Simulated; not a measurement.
Method: DFT PBE, scalar-relativistic, plane waves, PAW. Settings: cutoff 420 eV, Γ-centred meshes spaced at most about 0.3 Å⁻¹, and about 0.25 Å⁻¹ or finer for metals (2π included), Gaussian smearing. No spin polarisation.

All energies are static (0 K, no zero-point motion).

Question: Order these relaxed structures of Nb2SiN2 by energy, lowest first, with the energy over the lowest of them.
A.

```
Nb Si N
1.0
     1.78527    1.03073    6.26930
    -1.78527    1.03073    6.26930
     0.00000   -2.06146    6.26930
Nb Si N
2 1 2
Direct
  0.08417 0.08417 0.08417
  0.91583 0.91583 0.91583
  0.50000 0.50000 0.50000
  0.60431 0.60431 0.60431
  0.39569 0.39569 0.39569
```

B.

```
Nb Si N
1.0
     4.15064    0.00000    0.00000
     0.00000    4.15064    0.00000
     0.00000    0.00000    3.52610
Nb Si N
2 1 2
Direct
  0.00000 0.50000 0.00000
  0.50000 0.00000 0.00000
  0.00000 0.00000 0.50000
  0.50000 0.50000 0.30813
  0.50000 0.50000 0.69187
```

C.

```
Nb Si N
1.0
     3.17319    0.00000    0.00000
    -1.58659    2.74806    0.00000
     0.00000    0.00000    9.63396
Nb Si N
2 1 2
Direct
  0.33333 0.66667 0.27219
  0.66667 0.33333 0.72781
  0.00000 0.00000 0.50000
  0.33333 0.66667 0.81048
  0.66667 0.33333 0.18952
```

Answer: C (0 meV/atom), A (235 meV/atom), B (309 meV/atom). Forms: C P-3m1; A R-3m; B P4/mmm. B holds N–N pairs (shortest 1.35 Å) (bonds between like non-metal atoms; other contacts aren't counted). All come from invented guesses. Shaken at random and relaxed again, C came back. The lowest form computed isn't among them: it has space group P-3m1 (No. 164), 13.6 Å³/atom and lies 82 meV/atom below the best shown.

No dispersion correction is applied, so the spacing and binding between layers, chains or molecules are poorly described (P-3m1), and this can change margins and order among such cells. Cells without such a test can be saddle points. Some candidate types were left out of the draw beforehand, so a known form may be missing.
